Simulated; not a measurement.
## CaClF, single run

Launch command:

```bash
dft run input.yaml --threads 1 --pin off --max-ram 2560MiB --backend cpu --events-out ev --progress --plain --runs-dir out
```

Input:

```yaml
crystal:
  lattice:
    - [4.0564, 0.0, 0.0]
    - [0.0, 4.0564, 0.0]
    - [0.0, 0.0, 6.840695]
  atoms:
    - { symbol: Ca, position: [0.25, 0.25, 0.2015] }
    - { symbol: Ca, position: [0.75, 0.75, 0.7985] }
    - { symbol: F, position: [0.75, 0.25, 0.0] }
    - { symbol: F, position: [0.25, 0.75, 0.0] }
    - { symbol: Cl, position: [0.25, 0.25, 0.6429] }
    - { symbol: Cl, position: [0.75, 0.75, 0.3571] }
  symmetry: { tolerance: 0.0003 }
kpoints:
  mp_grid: { grid: [5, 5, 3], shift: [0, 0, 0] }
magnetization:
  spin_polarized: false
scf:
  occupations: { method: fermi_dirac }
  algorithm: density_mixing
hamiltonian:
  pseudopotentials: { kind: paw }
  xc: r2scan
basis:
  ecutwfc: "800 eV"
output:
  forces: true
  stress: true
  eigenvalues: true
```

Origin of the cell: a known structure type with other elements, at an estimated volume, so it need not be a known compound.

The smearing width isn't typed, so it takes its default of 0.1 eV.

Output (shortened):

```
SCF iter   1: F=—  HF=-7444.907335 eV  Δρ=7.97e-3  dr2=6.40e-2  dr2_τ=6.90e-2
SCF iter   2: F=—  HF=-7444.993690 eV  Δρ=3.73e-3  dr2=8.10e-3  dr2_τ=1.15e-3  defer=19
SCF iter   3: F=—  HF=-7444.992007 eV  Δρ=1.22e-3  dr2=1.41e-3  dr2_τ=9.44e-5  defer=19
SCF iter   4: F=—  HF=-7444.991759 eV  Δρ=3.12e-4  dr2=6.47e-5  dr2_τ=1.15e-5  defer=19
SCF iter   5: F=—  HF=-7444.991776 eV  Δρ=5.18e-5  dr2=2.92e-6  dr2_τ=3.50e-7  defer=19
SCF iter   6: F=—  HF=-7444.991776 eV  Δρ=1.21e-5  dr2=1.54e-7  dr2_τ=2.98e-8  defer=19
SCF iter   7: F=-7444.991776 eV  HF=-7444.991776 eV  Δρ=3.40e-6  dr2=1.46e-8  dr2_τ=7.31e-10
SCF 1 converged in 7 iterations: F = -7444.991776 eV  dr2 = 1.46e-8
SCF converged after 7 iterations
Free energy (F): -7444.991776 eV
Harris-Foulkes:  -7444.991776 eV  (|F-HF|=2.20e-9)
Internal energy: -7444.991776 eV  (E = F + TS)
E sigma→0 (E₀):  -7444.991776 eV
Fermi energy:    6.704094 eV
--- Per-component energies (eV) ---
  E_band       = -412.320521
  E_kinetic    = 1291.364049
  E_local      = -3276.412305  (includes V_loc(G=0)·N_el)
  E_nonlocal   = 326.332812
  E_hartree    = 1167.508199
  E_xc         = -642.414572
  E_vxc        = -892.687432  (∫ρ·V_xc dr)
  E_paw        = -3465.799053  (= ΣΔE_a)
  E_vpaw       = -250.858112  (= ΣTr[D̂ρ^β])
  E_aug_tail   = 0.000166  (compensation charges beyond the density's cutoff)
  E_vtau       = 54.919283  (kinetic-family band-sum trace: ∫τ·v_τ [+ j·A + Jᵃ·Aᵃ] dr)
  E_ewald      = -2844.794145
  E_core_change = -0.776927  (= ΣΔE_core)
  E_smearing   = -0.000000  (= −TS)
  Σ components = -7444.991776   (vs F -7444.991776, Δ=0.00e0)
--- Forces (eV/Å), atoms counted from 1 ---
  atom   1  Ca    -0.000000     0.000000    -0.603657
  atom   2  Ca     0.000000     0.000000     0.603657
  atom   3  F      0.000000     0.000000    -0.000000
  atom   4  F     -0.000000     0.000000     0.000000
  atom   5  Cl     0.000000     0.000000     0.030305
  atom   6  Cl     0.000000     0.000000    -0.030305
  max |Σ_I F_I| component: 1.11e-16 eV/Å
--- Stress (GPa, compression-positive) ---
       -5.930247       0.000000      -0.000000
        0.000000      -5.930247       0.000000
       -0.000000       0.000000      -4.869895
  P = ⅓ Tr σ = -5.5768 GPa (-55.768 kbar)
```

It ran for 12 s on 1 thread of Arm Neoverse V1 (shared host), peak memory 0.86 GiB, from the program's own first density.
